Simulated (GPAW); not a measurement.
# CuO: relaxation of cell and atoms with PBEsol+D3(BJ)

CuO:

```xyz
4
Lattice="3.1755 0.0000 0.0000 0.0000 3.1755 0.0000 0.0000 0.0000 4.6495" Properties=species:S:1:pos:R:3 pbc="T T T"
Cu    0.0000    0.0000    0.0000
Cu    1.5877    1.5877    0.0000
O     1.5877    0.0000    1.2414
O     0.0000    1.5877    3.4081
```

The cell was built by a generator and needn't be a form met in nature.

```yaml
Program: GPAW 26.7.0
Task: relaxation of cell and atoms
Functional: PBEsol
Dispersion: D3(BJ)
Potentials_or_basis: PAW data sets generated in the run's folder for this functional
Cutoff: 800 eV
Basis: pw
k_mesh: 6 × 6 × 4
Occupations: fermi-dirac, width 0.05 eV
Spin: no spin polarisation
Maxiter: 150
Optimizer: LBFGS
Fmax: 0.02 eV/Å
Max_steps: 60
```

```
Relaxed volume                         : 11.08 Å³/atom
Relaxed cell                           : a = 3.840 Å, b = 3.840 Å, c = 3.005 Å, α = 90.00°, β = 90.00°, γ = 90.00°
Space group after relaxing (to 0.05 Å) : P4/nmm (No. 129)
Energy gained by relaxing              : 672.0 meV/atom
Ionic steps                            : 23
Pressure after relaxing                : 0.1 GPa
Largest force after relaxing           : 0.013 eV/Å
Band gap on the k mesh                 : none (metal or under the smearing width)
Dispersion energy per atom             : -0.214 eV
```

Forces in eV/Å, atoms in the order of the input:
```
Cu   0.000  0.000  0.000
Cu   0.000  0.000  0.000
O    0.000  0.000  0.013
O    0.000  0.000 -0.013
```

Stress tensor (GPa, compression positive):
```
0.12 0.00 0.00
0.00 0.12 0.00
0.00 0.00 0.02
```

The path:
```tsv
step	energy change (eV)	largest force (eV/Å)	pressure (GPa)	volume (Å³)
1	0.0000	1.0329	9.20	46.88
2	-0.1139	0.9342	8.73	47.22
3	-0.8578	0.5486	4.54	50.42
4	-1.3159	0.5294	-0.62	53.81
5	-1.5465	0.9522	-6.44	57.26
6	-1.7290	1.5869	-12.13	60.37
7	-1.7045	1.1243	-17.76	62.71
8	-1.9900	1.3019	-12.50	60.01
9	-2.2551	0.9786	-5.39	56.84
10	-2.4578	0.3859	0.51	54.21
11	-2.5565	0.1037	-0.98	53.42
12	-2.5929	0.0114	-1.97	52.52
13	-2.6281	0.0000	-2.38	50.74
14	-2.6626	0.0251	-3.39	48.39
15	-2.6629	0.2407	-3.47	45.80
16	-2.6767	0.0960	-1.35	46.40
17	-2.6766	0.1060	-0.74	46.05
18	-2.6767	0.1122	-0.41	45.80
19	-2.6772	0.1163	0.15	45.31
20	-2.6789	0.1041	0.83	44.63
21	-2.6817	0.0698	1.13	44.08
22	-2.6855	0.0298	0.66	44.04
23	-2.6878	0.0126	0.08	44.32
```

Final structure:
```yaml
crystal:
  lattice:
    - [3.83993, 0.00000, 0.00000]
    - [0.00000, 3.83993, 0.00000]
    - [0.00000, 0.00000, 3.00548]
  atoms:
    - { symbol: Cu, position: [0.00000, 0.00000, 0.00000] }
    - { symbol: Cu, position: [0.50000, 0.50000, 0.00000] }
    - { symbol: O, position: [0.50000, 0.00000, 0.94509] }
    - { symbol: O, position: [0.00000, 0.50000, 0.05491] }
```

Levels at points of the mesh, in eV from the Fermi level:
```tsv
k point	band 14	band 15	band 16	band 17	band 18	band 19	band 20	band 21	band 22	band 23
(0.00, 0.00, 0.00)	-1.93	-1.93	-1.79	-1.19	-1.11	1.91	4.77	11.67	11.67	13.24
(0.00, 0.00, 0.50)	-2.05	-1.78	-1.70	-1.48	-1.30	5.61	6.45	7.84	9.00	11.45
(0.50, 0.00, 0.00)	-1.48	-0.98	-0.98	-0.47	-0.47	5.67	5.67	11.77	11.77	12.45
(0.50, 0.00, 0.50)	-1.43	-1.14	-1.14	-0.18	-0.18	4.98	4.98	10.13	10.13	13.11
(0.50, 0.50, 0.00)	-1.68	-0.06	-0.06	1.73	1.73	6.96	6.96	7.63	7.63	13.82
(0.50, 0.50, 0.50)	-0.88	-0.51	-0.51	1.40	1.40	3.96	3.96	11.20	11.20	12.39
```

It took 17 min on 1 thread of Arm Neoverse V2, on a shared host, peak memory 0.46 GiB.

Caveat: with this Cu data set, volumes or pressures lay over 1.5 % or 2 GPa off other programs in two to four cells of ten; the real-space grid changes only in steps as the cell moves; the run has no spin polarisation; semilocal functionals often make such compounds metallic where correlation or magnetic order opens a gap, which also shifts bond lengths; pairwise dispersion overbinds metals, which lowers pressure and volume. With open d or f shells a metallic result of PBEsol can be an artefact of self-interaction; +U or a hybrid may open a gap.
